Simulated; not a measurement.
# Sc/BP/Sc: current against voltage, part 2 of 4

Aim: the current through Sc/BP/Sc at finite bias, with the potential solved under that bias. Both electrodes are Sc hcp(0001); the barrier is BP zinc blende(111) (whole bilayers). In the first transport cell, after relaxation, the nearest pair of electrode and barrier is Sc–P at 2.69 Å, along the normal, at the lower face and Sc–B at 2.43 Å, along the normal, at the upper one. All share a net of side 3.269 Å, which strains the lower electrode by -1.5 % and the barrier by +1.6 %, against typed lattice constants near PBE's. The first steps treat the bulk electrodes alone.

PBE DFT, plane waves, PAW files (the session's first sound run).

So far: The structure; The strained electrode.

### 3. Relaxation

System of this step: Sc/BP/Sc. The cell holds 14 atoms: 8 Sc, 3 P and 3 B. Cell: a = 3.269 Å, b = 3.269 Å, c = 42.901 Å, α = 90.0°, β = 90.0°, γ = 120.0°. Vacuum lies along c.

The starting distances are typed guesses, too rough for a quantity that is exponential in distance. A short slab in vacuum serves: only the barrier and the layers next to it are taken over, and later cells can add or drop layers in the barrier's middle. The dipole correction removes the field that unlike faces would set up across the vacuum.

The input, input.yaml:

```yaml
crystal:
  lattice:
    - [3.269, 0.0, 0.0]
    - [-1.6345, 2.831037045, 0.0]
    - [0.0, 0.0, 42.9006408401]
  atoms:
    - { symbol: Sc, position: [0.0, 0.0, 0.1864774009] }
    - { symbol: Sc, position: [0.33333333, 0.66666667, 0.2472630376] }
    - { symbol: Sc, position: [0.0, 0.0, 0.3080486744] }
    - { symbol: Sc, position: [0.33333333, 0.66666667, 0.3688343112] }
    - { symbol: P, position: [0.33333333, 0.66666667, 0.434567595] }
    - { symbol: B, position: [0.66666667, 0.33333333, 0.4497038211] }
    - { symbol: P, position: [0.66666667, 0.33333333, 0.4951124996] }
    - { symbol: B, position: [0.0, 0.0, 0.5102487257] }
    - { symbol: P, position: [0.0, 0.0, 0.5556574041] }
    - { symbol: B, position: [0.33333333, 0.66666667, 0.5707936303] }
    - { symbol: Sc, position: [0.33333333, 0.66666667, 0.6311656888] }
    - { symbol: Sc, position: [0.0, 0.0, 0.6919513256] }
    - { symbol: Sc, position: [0.33333333, 0.66666667, 0.7527369624] }
    - { symbol: Sc, position: [0.0, 0.0, 0.8135225991] }
kpoints:
  mp_grid: { grid: [8, 8, 1] }
scf:
  occupations: { method: fermi_dirac, width: 0.1 }
  max_iter: 150
hamiltonian:
  xc: pbe
efield:
  axis: 3
  dipole_correction: true
relax:
  f_tol: 0.04
  max_steps: 60
output:
  forces: true
```

Launch:

```
$ dft run input.yaml --threads 4 --pin off --max-ram 16384MiB --backend cpu --events-out ev --progress --plain --runs-dir out
```

Numbers of over 12 decimals in the logs are rounded to 6 here.

The program printed:

```text
[...]
Crystal: 14 atoms, lattice volume = 397.031 Å³
Basis set: ecut = 420 eV, 7895 PW (Γ), exchange–correlation on 48×48×576 points (8 copies of the dense FFT grid, shifted against one another)
Bands: 70, of which v1, the nominal top of the filled ones, is band 56 counted from 1 (55 counted from 0)
Symmetry: 6 space group operations
[...]
k-points: 10 of 64 (time reversal used)
[...]
SCF iter   1: F=—  HF=-19821.100442 eV  |F-HF|=—  |Δ(HF+E_count)|=         —  Δρ=6.86e-3  dr2=7.25e0  ethr=1.77e-3  p=-0.002 e·Å  D=-7.02e-4 V/Å  ΔV_dip=0.03 eV  dr2_dipole=2.07e-2  V_vac-E_F(+/−)=3.54/3.50 eV  ⟨swp⟩=12.0  Hψ=3581  notcnv=0
efield: sawtooth ramp at fractional position 0.9500 (placed from the atoms, in the widest stretch of the axis that holds none; the zero of the levels goes with the place), width 0.1000; the density the first Hamiltonian is built on has a dipole p = -0.002 e·Å; the dipole correction subtracts the counter field D = -7.02e-4 V/Å, which shifts the + side's vacuum level by +0.03 eV against the − side's; the planar-averaged density in the ramp window peaks in size at 1.1e-4 e/Å³
[...]
SCF iter   2: F=—  HF=-19821.017150 eV  |F-HF|=—  |Δ(HF+E_count)|=   8.33e-2  Δρ=7.64e-3  dr2=1.63e1  ethr=1.77e-3  p=-0.000 e·Å  D=-3.21e-5 V/Å  ΔV_dip=0.00 eV  dr2_dipole=8.64e-1  V_vac-E_F(+/−)=3.56/3.56 eV  ⟨swp⟩=3.4  Hψ=1116  notcnv=0  recentre
[...]
SCF iter   7: F=-19820.885307 eV  HF=-19820.885311 eV  |F-HF|=4.08e-6  |Δ(HF+E_count)|=   3.80e-5  Δρ=2.76e-5  dr2=7.78e-6  ethr=3.57e-8  p=-0.000 e·Å  D=-8.89e-5 V/Å  ΔV_dip=0.00 eV  dr2_dipole=7.57e-9  V_vac-E_F(+/−)=3.68/3.67 eV  ⟨swp⟩=4.3  Hψ=2730  notcnv=0
WARN: efield: at this solve's end the planar-averaged density reaches 4.73e-5 e/Å³ inside the ramp window [0.9267, 0.0733] (bound 1e-5 e/Å³); the window's nearer edge stands 4.85 Å from this solve's nearest atom along the axis. Its work functions, free energy, forces, stress, dipole, levels and responses can be off, and this figure does not tell by how much. A short vacuum, a low `basis.ecutwfc` or `basis.ecutrho_ratio` and negative occupations (`scf.occupations.method`) can put density there. See the manual's quickstart, § The vacuum guard
SCF 1 converged in 7 iterations: F = -19820.885307 eV  dr2 = 7.78e-6
[...]
relax step   1: F+E_penalty+E_count = -19820.88530709 eV  Δ(F+E_penalty+E_count) = +0.000e0 eV  max|allowed force component| = 1.844e0 eV/Å  Δτ_max = 0.0000 Å  (7 SCF iters, dr2 threshold 4.00e-5 eV, accepted)
[...]
SCF iter   1: F=—  HF=-19821.220319 eV  |F-HF|=—  |Δ(HF+E_count)|=         —  Δρ=1.02e-2  dr2=7.57e0  ethr=3.10e-3  p=-0.000 e·Å  D=-8.89e-5 V/Å  ΔV_dip=0.00 eV  dr2_dipole=4.35e-1  V_vac-E_F(+/−)=3.65/3.65 eV  ⟨swp⟩=4.7  Hψ=1761  notcnv=0
efield: sawtooth ramp at fractional position 0.9500 (handed on by an earlier solve), width 0.1000; the density the first Hamiltonian is built on has a dipole p = -0.000 e·Å; the dipole correction subtracts the counter field D = -8.89e-5 V/Å, which shifts the + side's vacuum level by +0.00 eV against the − side's; the planar-averaged density in the ramp window peaks in size at 3.5e-5 e/Å³
[...]
SCF iter   2: F=—  HF=-19821.078298 eV  |F-HF|=—  |Δ(HF+E_count)|=   1.42e-1  Δρ=3.57e-3  dr2=1.62e-1  ethr=3.10e-3  p=0.002 e·Å  D=1.12e-3 V/Å  ΔV_dip=-0.05 eV  dr2_dipole=3.89e-2  V_vac-E_F(+/−)=3.51/3.56 eV  ⟨swp⟩=2.2  Hψ=857  notcnv=0
[...]
SCF iter   6: F=-19821.069923 eV  HF=-19821.069985 eV  |F-HF|=6.17e-5  |Δ(HF+E_count)|=   3.61e-5  Δρ=7.09e-5  dr2=8.16e-5  ethr=8.93e-8  p=-0.000 e·Å  D=-4.57e-6 V/Å  ΔV_dip=0.00 eV  dr2_dipole=4.43e-9  V_vac-E_F(+/−)=3.64/3.64 eV  ⟨swp⟩=4.2  Hψ=2606  notcnv=0
[...]
SCF 2 converged in 6 iterations: F = -19821.069923 eV  dr2 = 8.16e-5
relax step   2: F+E_penalty+E_count = -19821.06992297 eV  Δ(F+E_penalty+E_count) = -1.846e-1 eV  max|allowed force component| = 8.731e-1 eV/Å  Δτ_max = 0.1914 Å  (6 SCF iters, dr2 threshold 1.00e-4 eV, accepted)
SCF iter   1: F=—  HF=-19821.256206 eV  |F-HF|=—  |Δ(HF+E_count)|=         —  Δρ=8.45e-3  dr2=9.62e0  ethr=3.10e-3  p=-0.000 e·Å  D=-4.57e-6 V/Å  ΔV_dip=0.00 eV  dr2_dipole=1.40e-2  V_vac-E_F(+/−)=3.65/3.65 eV  ⟨swp⟩=5.0  Hψ=1689  notcnv=0
[...]
SCF iter   8: F=-19821.124967 eV  HF=-19821.124967 eV  |F-HF|=4.41e-8  |Δ(HF+E_count)|=   1.21e-7  Δρ=8.41e-6  dr2=7.36e-7  ethr=4.25e-8  p=-0.000 e·Å  D=-7.16e-5 V/Å  ΔV_dip=0.00 eV  dr2_dipole=2.98e-8  V_vac-E_F(+/−)=3.65/3.64 eV  ⟨swp⟩=2.3  Hψ=1779  notcnv=0
[...]
SCF 3 converged in 8 iterations: F = -19821.124967 eV  dr2 = 7.36e-7
[...]
relax step   3: F+E_penalty+E_count = -19821.12496737 eV  Δ(F+E_penalty+E_count) = -5.504e-2 eV  max|allowed force component| = 2.619e-1 eV/Å  Δτ_max = 0.1942 Å  (8 SCF iters, dr2 threshold 4.76e-5 eV, accepted)
[...]
relax step   4: F+E_penalty+E_count = -19821.12883106 eV  Δ(F+E_penalty+E_count) = -3.864e-3 eV  max|allowed force component| = 6.482e-2 eV/Å  Δτ_max = 0.0171 Å  (6 SCF iters, dr2 threshold 6.17e-6 eV, accepted)
SCF iter   1: F=—  HF=-19821.129975 eV  |F-HF|=—  |Δ(HF+E_count)|=         —  Δρ=6.59e-4  dr2=2.36e-2  ethr=9.84e-4  p=-0.000 e·Å  D=-7.07e-5 V/Å  ΔV_dip=0.00 eV  dr2_dipole=2.69e-7  V_vac-E_F(+/−)=3.65/3.65 eV  ⟨swp⟩=2.0  Hψ=923  notcnv=0
[...]
SCF iter   7: F=-19821.129525 eV  HF=-19821.129525 eV  |F-HF|=2.18e-9  |Δ(HF+E_count)|=   2.62e-8  Δρ=1.58e-6  dr2=2.36e-8  ethr=8.93e-11  p=-0.000 e·Å  D=-5.88e-5 V/Å  ΔV_dip=0.00 eV  dr2_dipole=1.38e-10  V_vac-E_F(+/−)=3.65/3.65 eV  ⟨swp⟩=5.5  Hψ=2249  notcnv=0
[...]
SCF 5 converged in 7 iterations: F = -19821.129525 eV  dr2 = 2.36e-8
relax step   5: F+E_penalty+E_count = -19821.12952548 eV  Δ(F+E_penalty+E_count) = -6.944e-4 eV  max|allowed force component| = 7.923e-3 eV/Å  Δτ_max = 0.0102 Å  (7 SCF iters, accepted)
SCF converged after 7 iterations
Free energy (F): -19821.129525 eV
[...]
Internal energy: -19820.537495 eV  (E = F + TS)
E sigma→0 (E₀):  -19820.833510 eV
Entropy (-TS):   -0.592030 eV (-42.288 meV/atom)
Fermi energy:    5.154490 eV
Dipole field:    D = -0.000048 V/Å  (p = -0.000104 e·Å, saw-weighted, corrected)
Work function:   Φ+ = 3.6486 eV   Φ− = 3.6467 eV
Levels:          The Fermi level and band energies are counted from a zero that moves with the ramp; work functions are not
Vacuum region:   at the solve's end the planar-averaged density reaches 2.85e-5 e/Å³ inside the ramp window [0.9267, 0.0733] (bound 1e-5 e/Å³)
[...]
--- Forces (eV/Å), atoms counted from 1 ---
  atom   1  Sc     0.00000000     0.00000000    -0.00101413
  atom   2  Sc     0.00000000     0.00000000    -0.00082343
  atom   3  Sc     0.00000000     0.00000000     0.00002658
  atom   4  Sc     0.00000000     0.00000000    -0.00110423
  atom   5  P      0.00000000     0.00000000     0.00253505
  atom   6  B      0.00000000     0.00000000    -0.00410440
  atom   7  P      0.00000000    -0.00000000    -0.00433123
  atom   8  B      0.00000000     0.00000000     0.00792299
  atom   9  P      0.00000000     0.00000000     0.00360035
  atom  10  B      0.00000000     0.00000000    -0.00315830
  atom  11  Sc    -0.00000000     0.00000000    -0.00147792
  atom  12  Sc     0.00000000     0.00000000     0.00045505
  atom  13  Sc     0.00000000     0.00000000     0.00049128
  atom  14  Sc     0.00000000     0.00000000     0.00098686
  max |Σ_I F_I| component: 4.51e-6 eV/Å
--- Relaxed structure (5 steps of the walk, 5 accepted, 0 SCFs on fresh bases) ---
  F+E_penalty+E_count = -19821.12952548 eV   max|allowed force component| = 7.923e-3 eV/Å
  atoms:
    - { symbol: Sc, position: [-5.81545394343642e-17, 4.5315225600412086e-17, 0.192379] }
    - { symbol: Sc, position: [0.333333, 0.666667, 0.251512] }
    - { symbol: Sc, position: [-5.81545394343642e-17, 4.5315225600412086e-17, 0.313031] }
    - { symbol: Sc, position: [0.333333, 0.666667, 0.372520] }
    - { symbol: P, position: [0.333333, 0.666667, 0.435245] }
    - { symbol: B, position: [0.666667, 0.333333, 0.450189] }
    - { symbol: P, position: [0.666667, 0.333333, 0.496741] }
    - { symbol: B, position: [-5.81545394343642e-17, 4.5315225600412086e-17, 0.510895] }
    - { symbol: P, position: [-5.81545394343642e-17, 4.5315225600412086e-17, 0.558626] }
    - { symbol: B, position: [0.333333, 0.666667, 0.569948] }
    - { symbol: Sc, position: [0.333333, 0.666667, 0.626676] }
    - { symbol: Sc, position: [-5.81545394343642e-17, 4.5315225600412086e-17, 0.685434] }
    - { symbol: Sc, position: [0.333333, 0.666667, 0.746899] }
    - { symbol: Sc, position: [-5.81545394343642e-17, 4.5315225600412086e-17, 0.805989] }
```

The job ended after 23 s (4 threads of Arm Neoverse V2, shared host; peak memory 0.95 GiB).

The steps of the relaxation:

```csv
step,energy less that of the first step (eV),largest force component (eV/Å)
1,0.0000,1.8440
2,-0.1846,0.8731
3,-0.2397,0.2619
4,-0.2435,0.0648
5,-0.2442,0.0079
```

The run keeps the 6 symmetry operations that it works with, so distortions that break them were not tested.

The atoms that moved most (Å):

```csv
atom,dx,dy,dz,length
Sc14,0.000,0.000,-0.323,0.323
Sc12,0.000,0.000,-0.280,0.280
Sc1,0.000,0.000,0.253,0.253
Sc13,0.000,0.000,-0.250,0.250
Sc3,0.000,0.000,0.214,0.214
Sc11,0.000,0.000,-0.193,0.193
Sc2,0.000,0.000,0.182,0.182
Sc4,0.000,0.000,0.158,0.158
```

The relaxed structure:

```cif
data_structure
_symmetry_space_group_name_H-M 'P 1'
_symmetry_Int_Tables_number 1
_cell_length_a 3.2690
_cell_length_b 3.2690
_cell_length_c 42.9006
_cell_angle_alpha 90.000
_cell_angle_beta 90.000
_cell_angle_gamma 120.000
_cell_volume 397.03
loop_
_atom_site_label
_atom_site_type_symbol
_atom_site_fract_x
_atom_site_fract_y
_atom_site_fract_z
_atom_site_occupancy
Sc1 Sc 0.00000 0.00000 0.19238 1
Sc2 Sc 0.33333 0.66667 0.25151 1
Sc3 Sc 0.00000 0.00000 0.31303 1
Sc4 Sc 0.33333 0.66667 0.37252 1
P5 P 0.33333 0.66667 0.43524 1
B6 B 0.66667 0.33333 0.45019 1
P7 P 0.66667 0.33333 0.49674 1
B8 B 0.00000 0.00000 0.51089 1
P9 P 0.00000 0.00000 0.55863 1
B10 B 0.33333 0.66667 0.56995 1
Sc11 Sc 0.33333 0.66667 0.62668 1
Sc12 Sc 0.00000 0.00000 0.68543 1
Sc13 Sc 0.33333 0.66667 0.74690 1
Sc14 Sc 0.00000 0.00000 0.80599 1
```

This step gave:

| Item | Value |
| --- | --- |
| free energy | -19821.1295 eV |
| Fermi energy | 5.154 eV |

The largest force component on a free atom ends at 0.0079 eV/Å. At one or more of this run's solves the program warned of density in the dipole ramp over its bound, where dipole, forces and levels can be off.

(Part 2 of 4 ends here.)

[Logs are printed without paths, hosts, clocks, repeated set-up lines and the standing remarks that a program may print on its own settings, such as how far it seeks lower states.]

[Hosts, paths, dates, database ids (printed as entryN), source tags and the programs' standing remarks are cut or masked in the printed files.]
